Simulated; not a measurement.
**TiAu2: convergence with scf exx energy threshold**

TiAu2:

```
Ti Au
1.0
     3.14136    0.00000    0.00000
    -1.57068    2.72049    0.00000
     0.00000    0.00000    6.71679
Ti Au
1 2
Cartesian
  0.0000 0.0000 0.0000
  0.0000 1.8137 2.0106
  1.5707 0.9068 4.7062
```

The cell was built by a generator and needn't be a form met in nature.

| Quantity | Value |
| --- | --- |
| Program | unnamed code |
| Task | convergence study |
| Functional | PBE0 |
| Potentials or basis | built-in PAW |
| Cutoff | 420 eV (not typed: the program's choice for these potentials) |
| k mesh | 5 × 5 × 2 |
| Occupations | gaussian, width 0.1 eV |
| Spin | no spin polarisation |

These are the settings of the first run; the series varies scf exx energy threshold, with any setting tied to it.

Hardware: 2 threads of Arm Neoverse V1, on a shared host.

```tsv
scf exx energy threshold	energy less the tightest run, at zero smearing (meV/atom)	SCF cycles	CPU time (s)	peak memory (GiB)
0.01	0.00	38	38	0.86
0.001	0.00	38	38	0.85
0.0001	0.00	38	38	0.86
1e-05	0.00	37	37	0.85
1e-06	0.00	37	38	0.85
1e-07	0.00	37	37	0.85
```

Against the tightest run, the energy stays within 1 meV/atom from 0.01 on. The tightest run that finished is the yardstick and may itself not be fully converged.

Caveat, for the tightest run too: the k mesh is coarse (spacing up to 0.47 Å⁻¹), so the values aren't converged, least of all with exact exchange.
